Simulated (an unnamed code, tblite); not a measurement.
## A script for SiSnCl2 (GFN2-xTB)

These are simulated results from tblite 0.8.0, not measurements. The cell was built from a prototype and was relaxed with r2SCAN in plane waves (unnamed code). It may be hypothetical. It is a single sheet, repeated along a and b, with vacuum along c. All runs are without spin polarisation.

In-plane lattice: a = 4.346 Å, b = 4.346 Å, γ = 120.0°; thickness between the outer nuclei 5.16 Å. Si is surrounded by 1 Cl at 2.08 Å and 3 Sn at 2.62 Å; Sn is surrounded by 1 Cl at 2.34 Å and 3 Si at 2.62 Å; Cl is surrounded by 1 Si at 2.08 Å; Cl is surrounded by 1 Sn at 2.34 Å.

tblite solves periodic systems at the zone centre alone, so the script builds a cluster of 3×3×1 conventional cells (36 atoms), which folds in a coarse mesh of k points.

Input script:

```python
import json
from ase import Atoms
from ase.build import make_supercell
from ase.units import Bohr, GPa, Hartree
from tblite.interface import Calculator

atoms = Atoms(['Si', 'Sn', 'Cl', 'Cl'],
              cell=[[4.345697, -0.0, 0.0], [-2.172848, 3.763484, 0.0], [0.0, 0.0, 34.100267]],
              scaled_positions=[[0.333333, 0.666667, 0.303905], [0.666667, 0.333333, 0.282143], [0.333333, 0.666667, 0.364945], [0.666667, 0.333333, 0.213648]],
              pbc=True)
cluster = make_supercell(atoms, [[3, 0, 0], [0, 3, 0], [0, 0, 1]])
calc = Calculator('GFN2-xTB', cluster.numbers, cluster.positions / Bohr, lattice=cluster.cell[:] / Bohr, periodic=cluster.pbc)
calc.set('temperature', 0.02 / Hartree)
calc.set('max-iter', 150)
res = calc.singlepoint()
levels = res.get('orbital-energies') * Hartree
nv = round(res.get('orbital-occupations').sum() / 2)
cells = len(cluster) // len(atoms)
out = {'energy_per_cell': res.get('energy') * Hartree / cells, 'homo': levels[nv - 1], 'lumo': levels[nv],
       'stress': (-res.get('virial') * Hartree / cluster.get_volume() / GPa).tolist(), 'charges': res.get('charges')[:len(atoms)].tolist(), 'electrons': 2 * nv / cells}
json.dump(out, open('results.json', 'w'))
for key, value in out.items():
    print(key, value)
```

Command: `python run.py`.

Output:

```
------------------------------------------------------------
  cycle        total energy    energy error   density error
------------------------------------------------------------
      1     -115.9575343083  -1.1606583E+02   2.7701835E-01
      2     -117.2165146918  -1.2589804E+00   5.6238991E-01
      3     -117.1282498243   8.8264868E-02   5.8481233E-01
      4     -90.62241858278   2.6505831E+01   5.6187484E-01
      5     -117.4284059515  -2.6805987E+01   6.3102186E-02
      6     -117.3632275190   6.5178432E-02   6.1237995E-02
      7     -117.3467967340   1.6430785E-02   5.9586741E-02
      8     -117.3844879226  -3.7691189E-02   5.3657898E-02
      9     -117.4179821884  -3.3494266E-02   4.9879639E-02
     10     -117.4285129579  -1.0530770E-02   4.8072766E-02
     11     -117.4661206456  -3.7607688E-02   2.7651739E-02
     12     -117.4810485816  -1.4927936E-02   1.6387518E-02
     13     -117.4900161359  -8.9675543E-03   9.6284928E-03
     14     -117.4932980981  -3.2819623E-03   3.1635275E-03
     15     -117.4935094322  -2.1133405E-04   1.9596918E-03
     16     -117.4935435889  -3.4156669E-05   1.5060757E-03
     17     -117.4935680411  -2.4452200E-05   1.0060165E-03
     18     -117.4935752182  -7.1771078E-06   7.8293109E-04
     19     -117.4935783121  -3.0939824E-06   7.1393829E-04
     20     -117.4935841896  -5.8774114E-06   5.6145509E-04
     21     -117.4935866541  -2.4645834E-06   4.8260279E-04
     22     -117.4935884068  -1.7526578E-06   4.1651409E-04
     23     -117.4935921974  -3.7905905E-06   2.0680647E-04
     24     -117.4935932669  -1.0695233E-06   9.7086044E-05
     25     -117.4935932413   2.5566720E-08   1.0052834E-04
     26     -117.4935931644   7.6910482E-08   1.0662348E-04
     27     -117.4935931459   1.8486887E-08   1.0322358E-04
     28     -117.4935932338  -8.7839993E-08   9.0750164E-05
     29     -117.4935934201  -1.8631935E-07   7.0099741E-05
     30     -117.4935936142  -1.9412117E-07   3.6385473E-06
------------------------------------------------------------

energy_per_cell -355.24039235854303
homo -10.012404013865803
lumo -10.012377241846211
stress [[1.2012947531092009, 2.025676189989176e-05, -9.339369734089997e-06], [2.0256761899870543e-05, 1.2013182826092095, 5.198963813176551e-06], [-9.339369734089878e-06, 5.19896381318372e-06, -0.4909206459133752]]
charges [0.3765972589268441, 0.06338585069562175, -0.2527248751286899, -0.18725429297384336]
electrons 22.0
```

The cycle table is in hartree for the whole cluster, and the lines after it are in eV (the energy for one cell). The printed stress is in GPa and positive in compression, and the pressure is its mean diagonal, here averaged over the vacuum too.

GFN2-xTB gives no gap at the points read. On the same cell, plane-wave PBE (unnamed code, 12×12×1 k points and the special points) gives a gap of 0.71 eV and r2SCAN a gap of 0.96 eV; on shared hosts these took about 35 and 78 core-seconds on the 4-atom cell. Spin-orbit coupling, left out in all these runs, can cut or reorder the gap by tenths of an eV, up to about 1 eV with Pb or Bi. This method closes a gap that PBE finds, a failure in kind.

xTB was fitted mostly to molecules, and a small cluster samples few k points, so gaps, pressures and kinks along a curve can be far from a solid's.

No spin-orbit coupling is included; it can move band edges with weight on the heavy atoms by tenths of an eV.
